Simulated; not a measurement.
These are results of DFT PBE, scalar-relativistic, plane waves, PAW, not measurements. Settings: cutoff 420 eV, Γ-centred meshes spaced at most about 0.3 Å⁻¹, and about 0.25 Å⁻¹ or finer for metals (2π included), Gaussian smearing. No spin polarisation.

These are static total energies at zero pressure.

Two relaxed structures of Ge2Sb2O:

A.

```
CELL_PARAMETERS angstrom
3.02968 0.00000 0.00000
0.00000 3.02968 0.00000
0.00000 0.00000 11.62077
ATOMIC_POSITIONS crystal
Ge 0.50000 0.50000 0.50000
Ge 0.50000 0.50000 0.00000
Sb 0.50000 0.50000 0.75222
Sb 0.50000 0.50000 0.24778
O 0.00000 0.00000 0.00000
```

B.

```
CELL_PARAMETERS angstrom
-2.88495 2.88495 3.55411
2.88495 -2.88495 3.55411
2.88495 2.88495 -3.55411
ATOMIC_POSITIONS crystal
Ge 0.75000 0.25000 0.50000
Ge 0.25000 0.75000 0.50000
Sb 0.71985 0.71985 0.00000
Sb 0.28015 0.28015 0.00000
O 0.00000 0.00000 0.00000
```

Question: Which is lower in energy, and by how much?

Answer: A is lower, by 244 meV/atom. A has space group P4/mmm (No. 123), 21.3 Å³/atom and no gap on its mesh; B has space group I4/mmm (No. 139), 23.7 Å³/atom and no gap. Counting Ge or Sb atoms around O (for each partner element, those within 1.25 times its shortest distance or 1.15 times the sum of covalent radii, where it is the nearest in units of that sum or under 1.3), A has O 4 and B has O 2. A holds Sb–Sb nets (shortest 3.03 Å); in B the shortest Sb–Sb distance is 3.13 Å, near bonding range too. The denser one is the lower, and pressure would at first widen the difference. Both come from invented guesses.

Spin–orbit coupling, which can matter for Sb, is left out. The zero gap of I4/mmm may come from the functional, which often closes small gaps. Cells relaxed within their symmetry can be saddle points.
